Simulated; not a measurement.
# NbW (Fm-3m): notebook

One crystal, NbW, is run at these levels: HSEsol, r2SCAN0; tasks: relaxation of cell and atoms, single point.

Everything below comes from runs of the program. Logs are shortened: lines on timing, memory, paths and dates and some standing lists are left out, and cuts for length are marked.

### 1 The crystal as given

Symmetry: Fm-3m, No. 225, cubic system. Conventional cell: a = 5.347 Å, b = 5.347 Å, c = 5.347 Å, α = 90.00°, β = 90.00°, γ = 90.00°. Nb (site symmetry m-3m) has 6 W at 2.67 Å as nearest neighbours. W (site symmetry m-3m) has 6 Nb at 2.67 Å as nearest neighbours.

The cell was built by a generator and needn't be a form met in nature.

### 2 Relaxation of cell and atoms, HSEsol

Contents of input.yaml:

```yaml
crystal:
  lattice:
    - [0.0, 2.67328356, 2.67328356]
    - [2.67328356, 0.0, 2.67328356]
    - [2.67328356, 2.67328356, 0.0]
  atoms:
    - { symbol: Nb, position: [0.0, 0.0, 0.0] }
    - { symbol: W, position: [0.5, 0.5, 0.5] }
hamiltonian:
  xc:
    exchange: hjs_pbesol
    correlation: pbesol
    exx: { coeff: 0.25, omega: 0.207 }
  pseudopotentials: { kind: paw }
kpoints:
  mp_grid: { grid: [5, 5, 5] }
scf:
  occupations: { method: fermi_dirac, width: 0.05 }
output:
  forces: true
  stress: true
  eigenvalues: true
  write_density: true
  write_potential: true
  elf: true
  volumetric_format: npy
relax:
  f_tol: 0.01
  max_steps: 40
  cell: { stress_tol: 0.05 }
```

Potentials or basis: built-in PAW.

Command:

```bash
dft run input.yaml --threads 2 --pin off --max-ram 5632MiB --backend cpu --events-out ev --progress --plain --runs-dir out
```

The program printed:

```text
Warning: RAYON_NUM_THREADS=2 ignored (pool sized by the plan → 2); use --threads N
Engine: dft, x86_64-unknown-linux-gnu
Pseudopotentials: kind: paw
Pseudopotential: Nb, paw, valence charge 13, recommended cutoff 420 eV (normal), Nb.paw
Pseudopotential: W, paw, valence charge 14, recommended cutoff 420 eV (normal), W.paw
Functional definition: unnamed
  parameter a_1 = 0.25
  parameter omega_1 = 0.207/angstrom
  exchange = pbe_x(mu = 0.12345679012345678) + (-a_1)*hjs_pbesol_x_sr(omega_1) + a_1*exact_x_sr(omega_1)
  correlation = pbe_c(beta = 0.046)
Crystal: 2 atoms, lattice volume = 38.209 Å³
Basis set: ecut = 420 eV, 725 PW (Γ), exchange–correlation on 54×54×54 points (8 copies of the dense FFT grid, shifted against one another)
Bands: 18, of which v1, the nominal top of the filled ones, is band 14 counted from 1 (13 counted from 0)
Symmetry: 48 space group operations
Space group: Fm-3m (ITA 225), of the structure as read, at distance tolerance 3.4e-5 Å
k-points: 10 of 125
Non-local potential: Nb, projectors of the file, l = 0: 3, l = 1: 2, l = 2: 2, l = 3: 1
Non-local potential: W, projectors of the file, l = 0: 3, l = 1: 2, l = 2: 2, l = 3: 1
PAW form: soft (Blöchl's): semilocal exchange-correlation on the pseudo side does not see the compensation charge
PAW frozen core: Nb, regenerated for the run's functional, and the local potential with it (the file was generated under x = pbe(κ = 0.804, μ = 0.2195149727645171), c = pbe(β = 0.06672455060314922))
PAW frozen core: W, regenerated for the run's functional, and the local potential with it (the file was generated under x = pbe(κ = 0.804, μ = 0.2195149727645171), c = pbe(β = 0.06672455060314922))
PAW one-centre angular grid: Nb, 590 points (default); XC on 64 Gauss nodes
PAW one-centre angular grid: W, 590 points (default); XC on 64 Gauss nodes
Initial density: superposition of atomic densities (neutral atoms: chi_scale 0, normalization atom), corrected by the library's trained network
Initial wavefunctions: pseudopotential atomic-orbital guess
Functional: x = pbesol(κ = 0.804, μ = 0.12345679012345678), c = pbesol(β = 0.046), warm-up for x = hjs_pbesol + 0.25 (exact − hjs_pbesol) at short range (ω = 0.207 Å⁻¹), c = pbesol(β = 0.046)
SCF iter   1: F=—  HF=-14749.591145 eV  |F-HF|=—  |Δ(HF+E_count)|=         —  Δρ=8.38e-3  dr2=3.43e-2  ethr=1.77e-3  ⟨swp⟩=4.9  Hψ=672  notcnv=0
preconditioner: auto → none  [insulator: Δε(μ)=0.185 eV  Ē_g=4.672 eV  σ=0.050 eV  W_gap=0.72  n_scr=14 (ndim 8)  ℏωp=19.9 eV  f_vac=0.000  D(μ)=1.29/eV (n_scr^D=14)]
iter 2 solved again at ethr=7.46e-6 eV; its pass at ethr=1.27e-4 eV (dr2=2.01e-3 eV) is discarded
SCF iter   2: F=—  HF=-14749.581261 eV  |F-HF|=—  |Δ(HF+E_count)|=   9.88e-3  Δρ=2.17e-3  dr2=1.92e-3  ethr=7.46e-6  ⟨swp⟩=2.1  Hψ=740  notcnv=0
SCF iter   3: F=—  HF=-14749.581095 eV  |F-HF|=—  |Δ(HF+E_count)|=   1.66e-4  Δρ=5.87e-4  dr2=6.96e-5  ethr=7.12e-6  ⟨swp⟩=3.1  Hψ=336  notcnv=0
SCF iter   4: F=—  HF=-14749.581119 eV  |F-HF|=—  |Δ(HF+E_count)|=   2.37e-5  Δρ=9.22e-5  dr2=1.28e-6  ethr=2.58e-7  ⟨swp⟩=3.7  Hψ=360  notcnv=0
SCF iter   5: F=—  HF=-14749.581120 eV  |F-HF|=—  |Δ(HF+E_count)|=   8.52e-7  Δρ=1.63e-5  dr2=1.59e-7  ethr=4.76e-9  ⟨swp⟩=3.9  Hψ=408  notcnv=0
SCF iter   6: F=—  HF=-14749.581119 eV  |F-HF|=—  |Δ(HF+E_count)|=   3.24e-8  Δρ=1.79e-6  dr2=1.43e-9  ethr=5.88e-10  ⟨swp⟩=3.1  Hψ=349  notcnv=0
SCF iter   7: F=—  HF=-14749.581119 eV  |F-HF|=—  |Δ(HF+E_count)|=  2.33e-10  Δρ=3.82e-7  dr2=6.28e-11  ethr=5.28e-12  ⟨swp⟩=4.2  Hψ=461  notcnv=0
SCF iter   8: F=-14749.581119 eV  HF=-14749.581119 eV  |F-HF|=0.00e0  |Δ(HF+E_count)|=  5.46e-12  Δρ=1.01e-7  dr2=3.46e-12  ethr=1.00e-12  ⟨swp⟩=2.1  Hψ=318  notcnv=0
SCF 1 converged in 8 iterations: F = -14749.581119 eV  dr2 = 3.46e-12
Initial density: handed on by an earlier stage of this run
Initial wavefunctions: those handed on with the density
Functional: x = hjs_pbesol + 0.25 (exact − hjs_pbesol) at short range (ω = 0.207 Å⁻¹), c = pbesol(β = 0.046)
[... 194 lines left out ...]
preconditioner: auto → none  [insulator: Δε(μ)=0.499 eV  Ē_g=7.115 eV  σ=0.050 eV  W_gap=0.85  n_scr=14 (ndim 8)  ℏωp=20.4 eV  f_vac=0.000  D(μ)=0.96/eV (n_scr^D=8)]
SCF iter   2: F=—  HF=-14801.092375 eV  |F-HF|=—  |Δ(HF+E_count)|=   1.27e-7  Δρ=5.02e-5  dr2=1.75e-7  ethr=1.61e-9  ⟨swp⟩=2.0  Hψ=317  notcnv=0
SCF iter   3: F=—  HF=-14801.092375 eV  |F-HF|=—  |Δ(HF+E_count)|=   1.47e-8  Δρ=5.66e-6  dr2=2.09e-8  ethr=4.44e-10  ⟨swp⟩=3.0  Hψ=330  notcnv=0
SCF iter   4: F=—  HF=-14801.092375 eV  |F-HF|=—  |Δ(HF+E_count)|=   2.17e-8  Δρ=3.07e-6  dr2=3.64e-9  ethr=6.82e-11  ⟨swp⟩=4.0  Hψ=515  notcnv=0  defer=35
SCF iter   5: F=—  HF=-14801.092375 eV  |F-HF|=—  |Δ(HF+E_count)|=  5.49e-10  Δρ=1.13e-6  dr2=1.02e-9  ethr=1.27e-11  ⟨swp⟩=5.2  Hψ=490  notcnv=0  defer=9
iter 6 solved again at ethr=1.00e-12 eV; its pass at ethr=2.96e-12 eV (dr2=1.14e-11 eV) is discarded
SCF iter   6: F=—  HF=-14801.092375 eV  |F-HF|=—  |Δ(HF+E_count)|=  1.46e-10  Δρ=3.50e-7  dr2=2.10e-10  ethr=1.00e-12  ⟨swp⟩=2.0  Hψ=670  notcnv=0
SCF iter   7: F=—  HF=-14801.092375 eV  |F-HF|=—  |Δ(HF+E_count)|=   1.08e-9  Δρ=1.15e-6  dr2=1.00e-9  ethr=1.00e-12  ⟨swp⟩=4.1  Hψ=464  notcnv=0
SCF iter   8: F=—  HF=-14801.092375 eV  |F-HF|=—  |Δ(HF+E_count)|=  1.91e-10  Δρ=1.68e-7  dr2=3.40e-11  ethr=1.00e-12  ⟨swp⟩=3.3  Hψ=367  notcnv=0
SCF iter   9: F=-14801.092375 eV  HF=-14801.092375 eV  |F-HF|=5.46e-12  |Δ(HF+E_count)|=  3.64e-12  Δρ=3.05e-8  dr2=1.38e-11  ethr=1.00e-12  ⟨swp⟩=2.0  Hψ=317  notcnv=0
SCF 17 converged in 9 iterations: F = -14801.092375 eV  dr2 = 1.38e-11
hybrid outer 1: dexx = +2.979e-8 eV, tail = 4.15e-10 eV
Exchange kernel: α = 0.2500, screened, ω = 0.2070 Å⁻¹, Wigner–Seitz truncation, v(0) = 1049.6387 eV·Å³, q-mesh 5×5×5, nearest image of the exchange supercell L = 18.63 Å, pair-density grid 15×15×15, without the augmentation charges, whose exchange is taken in its separable form by FFT convolution over the k-point mesh (sized by the pseudopotential files, 24×24×24 at the most), smooth part of the exact exchange by density-matrix convolution
Frozen-core exchange: fock
SCF iter   1: F=—  HF=-14801.092375 eV  |F-HF|=—  |Δ(HF+E_count)|=         —  Δρ=4.73e-7  dr2=6.81e-11  ethr=7.68e-12  ⟨swp⟩=10.8  Hψ=677  notcnv=0
preconditioner: auto → none  [insulator: Δε(μ)=0.499 eV  Ē_g=5.804 eV  σ=0.050 eV  W_gap=0.85  n_scr=14 (ndim 8)  ℏωp=20.4 eV  f_vac=0.000  D(μ)=0.96/eV (n_scr^D=8)]
SCF iter   2: F=-14801.092375 eV  HF=-14801.092375 eV  |F-HF|=0.00e0  |Δ(HF+E_count)|=  1.27e-11  Δρ=8.29e-8  dr2=1.35e-12  ethr=1.00e-12  ⟨swp⟩=2.0  Hψ=317  notcnv=0
SCF 18 converged in 2 iterations: F = -14801.092375 eV  dr2 = 1.35e-12
  Residual-converged pass: ⟨swp⟩=4.5  Hψ=516  notcnv=0  max |occ|·‖R‖ = 9.9e-9 eV (tolerance 1.0e-8 eV)  dr2=1.34e-12  dr2_onsite=7.39e-14  max |Δocc| = 3.6e-15
hybrid outer 2: dexx = +9.351e-12 eV, tail = 3.16e-12 eV, Δε = 3.48e-5 eV (about 3.24e-6 eV left of the loop's levels)
relax step   6: F+E_penalty+E_count = -14801.09237540 eV  Δ(F+E_penalty+E_count) = +4.935e-4 eV  max|allowed force component| = 1.775e-29 eV/Å  Δτ_max = 0.0000 Å  P = -0.002 GPa  Ω = 36.584 Å³  stress off target by 2.34e-3 GPa  SCF on the basis re-selected at this cell (its energy is not comparable with the rows above)  (11 SCF iters)
basis re-selected at this cell: Δ(F+E_penalty+E_count) = +4.935e-4 eV, ΔP = -0.003 GPa vs the last step (what re-selecting the basis moved, of the pressure what is left beyond the Pulay correction that the steps carried, after the strain that the cell walked since its last selection, with what the two solves' SCF thresholds leave and, on support functions, any second-order correction that the steps lacked; it is no measure of the basis error at this ecutwfc). The dense FFT grid was sized anew with the basis: this SCF ran on 25×25×25 points, the steps before it on 27×27×27, so part of this shift can come from that change (see relax.cell in the input reference). This SCF's stress stands 2.34e-3 GPa from its target on what of the cell is left free (relax.cell.stress_tol is 5.00e-2 GPa) and its largest allowed force component is 1.77e-29 eV/Å (relax.f_tol is 1.00e-2 eV/Å): within both
hybrid SCF converged: 2 outer / 11 inner (+0 warm-up), last move |dexx| = 9.35e-12 eV, tail = 3.16e-12 eV
Stability not checked: this state was not tested for a lower state beside it, because the functional holds exact exchange (a hybrid, or Hartree-Fock), whose exchange loop this test does not read (fock_operator; see scf.lower_state_search)
Free energy (F): -14801.092375 eV
Frozen-core exchange: fock
Harris-Foulkes:  -14801.092375 eV  (|F-HF|=0.00e0)
Internal energy: -14801.084330 eV  (E = F + TS)
E sigma→0 (E₀):  -14801.088352 eV
Entropy (-TS):   -0.008046 eV (-4.023 meV/atom)
Fermi energy:    18.068166 eV
--- Per-component energies (eV) ---
  E_band       = -257.014358
  E_kinetic    = 843.610277
  E_local      = -1503.777495  (includes V_loc(G=0)·N_el)
  E_nonlocal   = 128.952621
  E_hartree    = 504.723037
  E_xc         = -350.151941
  E_vxc        = -356.915458  (∫ρ·V_xc dr)
  E_exx        = -76.439814  (= α·E_x^exact, valence–valence)
  E_paw        = -11516.599548  (= ΣΔE_a)
  E_vpaw       = -225.450692  (= ΣTr[D̂ρ^β])
  E_aug_tail   = -0.000054  (compensation charges beyond the density's cutoff)
  E_ewald      = -2828.367563
  E_core_change = -3.033851  (= ΣΔE_core)
  E_smearing   = -0.008046  (= −TS)
  E_closure    = 0.000000  (closes the sum)
  Σ components = -14801.092375   (vs F -14801.092375, Δ=0.00e0)
--- Forces (eV/Å), atoms counted from 1 ---
  atom   1  Nb    -0.00000000     0.00000000     0.00000000
  atom   2  W      0.00000000    -0.00000000     0.00000000
  max |Σ_I F_I| component: 2.76e-29 eV/Å
--- Stress (GPa, compression-positive) ---
       -0.002337       0.000000       0.000000
        0.000000      -0.002337       0.000000
        0.000000       0.000000      -0.002337
  P = ⅓ Tr σ = -0.0023 GPa (-0.023 kbar)
--- Band table (eV; the first three rows and the last of 10) ---
  k-point 0: bands = ["-59.4344", "-40.2485", "-22.3522", "-22.3522", "-22.3522", "-14.8795", "-14.8795", "-14.8795", "9.8604", "13.5426", "13.5426", "14.2240", "14.2240", "14.2240", "24.3299", "24.3299", "24.3299", "25.9526"]
  k-point 1: bands = ["-59.4326", "-40.2475", "-22.3681", "-22.3505", "-22.3505", "-14.9770", "-14.9267", "-14.9267", "10.9303", "14.2297", "14.3042", "14.3042", "14.9821", "14.9821", "22.9517", "23.2918", "23.2918", "24.2229"]
  k-point 2: bands = ["-59.4296", "-40.2459", "-22.3956", "-22.3473", "-22.3473", "-15.1313", "-15.0031", "-15.0031", "13.3438", "14.4785", "16.3658", "16.3658", "16.9497", "16.9497", "20.3572", "20.3572", "20.8382", "20.9288"]
  k-point 9: bands = ["-59.4280", "-40.2384", "-22.4594", "-22.4527", "-22.3645", "-15.0487", "-14.9689", "-14.9165", "13.7332", "13.9756", "15.3044", "15.7889", "16.9993", "19.0781", "19.3159", "20.7727", "21.2212", "21.9625"]
--- Relaxed structure (5 steps of the walk, 4 accepted, 1 SCFs on fresh bases) ---
  F+E_penalty+E_count = -14801.09237540 eV   max|allowed force component| = 1.775e-29 eV/Å   (the final SCF, on the basis selected at the relaxed cell)
  cell:  # Å, volume = 36.5844 Å³
    - [-2.038546889037444e-33, 2.6348453995552235, 2.6348453995552235]
    - [2.6348453995552235, -3.87288082100158e-33, 2.6348453995552235]
    - [2.6348453995552235, 2.6348453995552235, -2.6495934571057068e-33]
  atoms:
    - { symbol: Nb, position: [1.4742738068959466e-46, -1.2558628725409917e-46, -1.583479274073424e-46] }
    - { symbol: W, position: [0.5, 0.5, 0.5] }
```

Wall time 1.8 min (2 threads of Intel Xeon Platinum 8259CL at 2.50GHz (Skylake/Cascade Lake), shared host); peak memory 1 GiB.

Results:

| Quantity | Value |
| --- | --- |
| Free energy | -14801.0924 eV |
| Relaxed volume | 18.29 Å³/atom |
| Relaxed cell | a = 3.726 Å, b = 3.726 Å, c = 3.726 Å, α = 60.00°, β = 60.00°, γ = 60.00° |
| Space group after relaxing (to 0.05 Å) | Fm-3m (No. 225) |
| Energy gained by relaxing | 20.6 meV/atom |
| Ionic steps | 5 |
| Pressure after relaxing | 0.0 GPa |
| Band gap on the k mesh | none (metal or under the smearing width) |

Step by step:
```tsv
step	energy change (eV)	largest force (eV/Å)	volume (Å³)
1	0.0000	0.0000	38.21
2	-0.0410	0.0000	36.76
3	-0.0416	0.0000	36.57
4	-0.0416	0.0000	36.58
5	-0.0411	0.0000	36.58
```

Final structure:
```yaml
crystal:
  lattice:
    - [0.00000, 2.63485, 2.63485]
    - [2.63485, 0.00000, 2.63485]
    - [2.63485, 2.63485, 0.00000]
  atoms:
    - { symbol: Nb, position: [0.00000, 0.00000, 0.00000] }
    - { symbol: W, position: [0.50000, 0.50000, 0.50000] }
```

Caveat: the k mesh is coarse (spacing up to 0.41 Å⁻¹), so the values aren't converged, least of all with exact exchange; the plane-wave basis is chosen anew once the cell has moved, so the energies of steps on either side of that aren't comparable; the PAW data sets come from PBE, with cores solved anew for the run's functional, which leaves a small shift of forces and pressure. Spin-orbit coupling is left out, which matters for the levels of W.

### 3 Single point, r2SCAN0

Contents of input.yaml:

```yaml
crystal:
  lattice:
    - [0.0, 2.67328356, 2.67328356]
    - [2.67328356, 0.0, 2.67328356]
    - [2.67328356, 2.67328356, 0.0]
  atoms:
    - { symbol: Nb, position: [0.0, 0.0, 0.0] }
    - { symbol: W, position: [0.5, 0.5, 0.5] }
hamiltonian:
  xc: r2scan0
  pseudopotentials: { kind: paw }
kpoints:
  mp_grid: { grid: [5, 5, 5] }
scf:
  occupations: { method: fermi_dirac, width: 0.05 }
output:
  forces: true
  stress: true
  eigenvalues: true
```

Potentials or basis: built-in PAW.

Command:

```bash
dft run input.yaml --threads 2 --pin off --max-ram 5632MiB --backend cpu --events-out ev --progress --plain --runs-dir out
```

Wall time 35 s (2 threads of Intel Xeon Platinum 8259CL at 2.50GHz (Skylake/Cascade Lake), shared host); peak memory 1.2 GiB.

It converged, with:

```yaml
Free_energy: -14952.9505 eV
Pressure: -5.0 GPa
Band_gap_on_the_k_mesh: none (metal or under the smearing width)
```

Levels at points of the mesh, in eV from the Fermi level:
```tsv
k point	band 11	band 12	band 13	band 14	band 15	band 16	band 17	band 18
(0.00, 0.00, 0.00)	-5.29	-4.34	-4.34	-4.34	6.30	6.30	6.30	8.13
```

Caveat: the k mesh is coarse (spacing up to 0.41 Å⁻¹), so the values aren't converged, least of all with exact exchange; the PAW data sets come from PBE, with cores solved anew for the run's functional, which leaves a small shift of forces and pressure; the thresholds are loose for stress.
